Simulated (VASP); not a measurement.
Write the native input for VASP 6.6.1 that does the following.

* Task: single point
* Functional: PBEsol
* Potentials or basis: VASP PAW PBE potentials, release 64 (Mn_pv, O)
* Cutoff: 520 eV
* k mesh: 7 × 7 × 7
* Occupations: gaussian, width 0.05 eV
* Spin: no spin polarisation
* Hubbard terms: Mn d U = 5 eV
* Further INCAR settings: ALGO = Normal; EDIFF = 1e-06; NBANDS = 16

The structure of MnO lies in POSCAR:

```
MnO
1.0
    0.0000000000      2.4365134300      2.4365134300
    2.4365134300      0.0000000000      2.4365134300
    2.4365134300      2.4365134300      0.0000000000
Mn O
1 1
Direct
    0.0000000000      0.0000000000      0.0000000000
    0.2500000000      0.2500000000      0.2500000000
```

Measurements of this composition are mostly on another form, of space group No. 225.

These files were run (other wordings do the same):

INCAR

```
SYSTEM = MnO
  PREC = Accurate
  ENCUT = 520
  EDIFF = 1E-6
  ISMEAR = 0
  SIGMA = 0.05
  LREAL = .False.
  LASPH = .True.
  NELM = 150
  ALGO = Normal
  ISIF = 2
  LWAVE = .False.
  LCHARG = .False.
  LMAXMIX = 4
  LDAU = .True.
  LDAUTYPE = 2
  LDAUL = 2 -1
  LDAUU = 5 0
  LDAUJ = 0 0
  LDAUPRINT = 1
  GGA = PS
  NBANDS = 16
```

KPOINTS

```
regular mesh
0
Gamma
  7 7 7
  0 0 0
```

Potentials or basis: VASP PAW PBE potentials, release 64 (Mn_pv, O).

Run with:

```sh
$ cat potpaw_PBE.64/Mn_pv/POTCAR potpaw_PBE.64/O/POTCAR > POTCAR
$ mpirun -np 1 vasp_std > vasp.out
```

Results of the run:

* Pressure: -31.1 GPa
* Band gap on the k mesh: none (metal or under the smearing width)

Caveat: the pressure on the cell as given is tens of GPa; the PAW data sets were made with another functional, which shifts forces and pressure a little; an odd number of electrons without spin polarisation forces a metal; a magnetic or distorted state may lie lower; the run has no spin polarisation; U without spin polarisation on a metal has little footing.

Run time: 22 s on 1 thread of AMD EPYC 7R43 64-Core Processor (Zen 3), on a shared host, peak memory 0.12 GiB.
